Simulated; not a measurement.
## Be₃CdTe₄ polymorphs, one row open

Level of theory: DFT PBE, scalar-relativistic, plane waves, PAW. All cells share a 420 eV cutoff and Γ-centred k meshes spaced at most about 0.3 Å⁻¹ (2π included). No spin polarisation.

Temperature and zero-point effects are left out. Rows are sorted by volume; energies count from the lowest form computed. Coordination counts Te atoms around Be and Cd (those within 1.25 times the shortest such distance or 1.15 times the sum of covalent radii).

```csv
row,form,source,atoms,coordination,V (Å³/atom),gap on mesh (eV),ΔE (meV/atom)
1,Pmn2_1,invented,16,"Be 4, Cd 4",25.6,1.80,0
2,I-42m,invented,8,"Be 4, Cd 4",25.6,2.06,8
3,P-4m2,invented,8,"Be 4, Cd 4",25.7,1.80,10
4,R3m,invented,8,"Be 4, Cd 4",25.7,1.31,?
5,Pm,invented,8,"Be 4, Cd 4",25.8,1.57,31
6,P-43m,invented,8,"Be 4, Cd 4",25.8,1.88,33
```

The cell of row 4:

```
Be Cd Te
1.0
     2.07242    1.19651   13.84151
    -2.07242    1.19651   13.84151
     0.00000   -2.39302   13.84151
Be Cd Te
3 1 4
Cartesian
  0.0000 0.0000 10.1224
  0.0000 0.0000 20.7327
  0.0000 0.0000 31.3552
  0.0000 0.0000 41.3880
  0.0000 0.0000 38.5748
  0.0000 0.0000 7.6729
  0.0000 0.0000 28.9234
  0.0000 0.0000 18.2852
```

Q: Estimate the missing energy, and say where the row ranks.

A: 38 meV/atom, which puts it level, within the accuracy, with row 6, the highest in the table. Counting Te atoms around Be and Cd, row 4 and the lowest form (row 1) both have Be 4, Cd 4.

An observed structure of this formula, if there is one, may be missing.

These runs have no spin–orbit coupling, which can matter for Te. Kohn–Sham gaps at this level usually fall short of measured ones. The missing spin–orbit coupling can work the other way here. Cells relaxed within their symmetry can be saddle points. Some candidate types were left out of the draw beforehand, so a known form may be missing.
